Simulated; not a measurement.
**Trial structures of BiAsS: starts and ends**

Computed with an electronic-structure code, DFT PBE, scalar-relativistic, plane waves, PAW. All cells share a 420 eV cutoff and Γ-centred k meshes spaced at most about 0.3 Å⁻¹ (about 0.25 or finer for metals, 2π included). No spin polarisation in the final relaxations.

Each guess was relaxed in cell and atoms at zero pressure, within the symmetry of its start. Temperature and zero-point effects are left out. Coordination counts S atoms around As and Bi (those within 1.25 times the shortest such distance or 1.15 times the sum of covalent radii; the shortest distance is added where it is long for a bond).

| guess | made from | start group | V start (Å³/atom) | end group | V end (Å³/atom) | coordination at the end | gap on mesh (eV) | E over the lowest end (meV/atom) |
| --- | --- | --- | --- | --- | --- | --- | --- | --- |
| 1 | random cell | P4/nmm | 26.7 | P4/nmm | 26.2 | Bi 4 from 3.1 Å, As 2 | 0 | 0 |
| 2 | YPPt type | P-6m2 | 25.0 | P-6m2 | 22.5 | Bi 6 from 3.2 Å, As 3 from 2.7 Å | 0 | 224 |
| 3 | YbCuSi type | P6_3/mmc | 29.6 | P6_3/mmc | 22.8 | Bi 6 from 3.2 Å, As 3 from 2.7 Å | 0 | 255 |
| 4 | ErCoC type | Pmmm | 24.4 | P4/mmm | 27.0 | Bi 4, As 2 | 0 | 417 |
| 5 | BaZnSi type | P6_3/mmc | 31.8 | P6_3/mmc | 22.5 | Bi 6 from 3.3 Å, As 6 from 3.3 Å | 0 | 240 |
| 6 | TbOF type | R-3m | 22.3 | ? | ? | ? | ? | ? |

Guess 6 as it starts:

```cif
data_structure
_symmetry_space_group_name_H-M 'R-3m:H'
_symmetry_Int_Tables_number 166
_cell_length_a 4.5298
_cell_length_b 4.5298
_cell_length_c 22.5570
_cell_angle_alpha 90.000
_cell_angle_beta 90.000
_cell_angle_gamma 120.000
_cell_volume 400.85
loop_
_atom_site_label
_atom_site_type_symbol
_atom_site_symmetry_multiplicity
_atom_site_Wyckoff_symbol
_atom_site_fract_x
_atom_site_fract_y
_atom_site_fract_z
_atom_site_occupancy
Bi1 Bi 6 c 0.00000 0.00000 0.13035 1
As1 As 6 c 0.66667 0.33333 0.07489 1
S1 S 6 c 0.33333 0.66667 0.28810 1
```

Task: Predict the end of this guess and its energy over the lowest end.

Result: It ends in space group R-3m (No. 166), with a = 4.714 Å, c = 25.576 Å, 27.3 Å³/atom and no gap. It lies 69 meV/atom over the lowest end, above guess 1 and below guess 2. The shortest distance is 2.26 Å (As–S) in this end and 2.62 Å (As–S) in the lowest (guess 1).

```xyz
6
Lattice="2.3571 1.3609 8.5254 -2.3571 1.3609 8.5254 0.0000 -2.7217 8.5254" Properties=species:S:1:pos:R:3 pbc="T T T"
Bi    0.0000    0.0000    3.4658
Bi    0.0000    0.0000   22.1104
As    0.0000    0.0000   18.2787
As    0.0000    0.0000    7.2975
S     0.0000    0.0000   16.0197
S     0.0000    0.0000    9.5565
```

Formation energies are uncorrected and refer to the elements' standard structures at the same level.

Task: Is the lowest end bound against the elements?

Result: No: its formation energy is +0.12 eV/atom. A positive value: parting into the elements would lower its energy.

Spin–orbit coupling, which can matter for Bi, is left out. The reference forms of As and S are held partly by dispersion forces, which this level lacks. Cells relaxed within their symmetry can be saddle points. A lower structure may well exist outside this small set. Some types were kept out of the candidates beforehand, so the set may lack a known form.

Cost: 6 of the runs behind this (PBE cell relaxation; inputs of 3 to 6 atoms) needed 22 s to 2.7 min of wall time each (median 38 s), on one thread of AMD EPYC 9R45 (Zen 5). Launch command: `dft run input.yaml --threads 1 --pin off --max-ram 2560MiB --backend cpu --events-out ev --progress --plain --runs-dir out`. The hosts were shared, so the times are rough. The program was a development build.
